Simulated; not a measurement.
Something may be wrong with this calculation of CrN.

The input input.yaml:

```yaml
crystal:
  lattice:
    - [2.89624747, 0.0, 0.0]
    - [-1.44812373, 2.50822388, 0.0]
    - [0.0, 0.0, 2.82659404]
  atoms:
    - { symbol: Cr, position: [0.0, 0.0, 0.0] }
    - { symbol: "N", position: [0.6666666667, 0.3333333333, 0.5] }
hamiltonian:
  xc: pbe
  pseudopotentials: { kind: paw }
magnetization:
  spin_polarized: true
  initial_magnetization: 0.0
  spin_locking: { lock_magnetization: hard }
kpoints:
  mp_grid: { grid: [9, 9, 8] }
  KSPACING: 60
scf:
  occupations: { method: fermi_dirac, width: 0.05 }
  max_iter: 50
output:
  forces: true
  stress: true
  eigenvalues: true
```

Potentials or basis: built-in PAW.

Command:

```console
$ dft run input.yaml --threads 2 --pin off --max-ram 5632MiB --backend cpu --events-out ev --progress --plain --runs-dir out
```

Output:

```text
Error: YAML parse error: error: line 18 column 3: unknown field `KSPACING`, expected one of mp_grid, list, band_path, initial_grid, further_shifts
  --> <input>:18:3
   |
16 | kpoints:
17 |   mp_grid: { grid: [9, 9, 8] }
18 |   KSPACING: 60
   |   ^ unknown field `KSPACING`, expected one of mp_grid, list, band_path, initial_grid, further_shifts
19 | scf:
20 |   occupations: { method: fermi_dirac, width: 0.05 }
   |
```

Task: How did it end, and where is the flaw?

Result: The program refused the input. The input holds a flaw that was put in on purpose: a keyword of another program (kpoints.KSPACING = 60).

A sound run on the same cell differs in these lines of the main input:
```diff
@@ -18 +17,0 @@
-  KSPACING: 60
@@ -21 +20 @@
-  max_iter: 50
+  lower_state_search: "off"
```
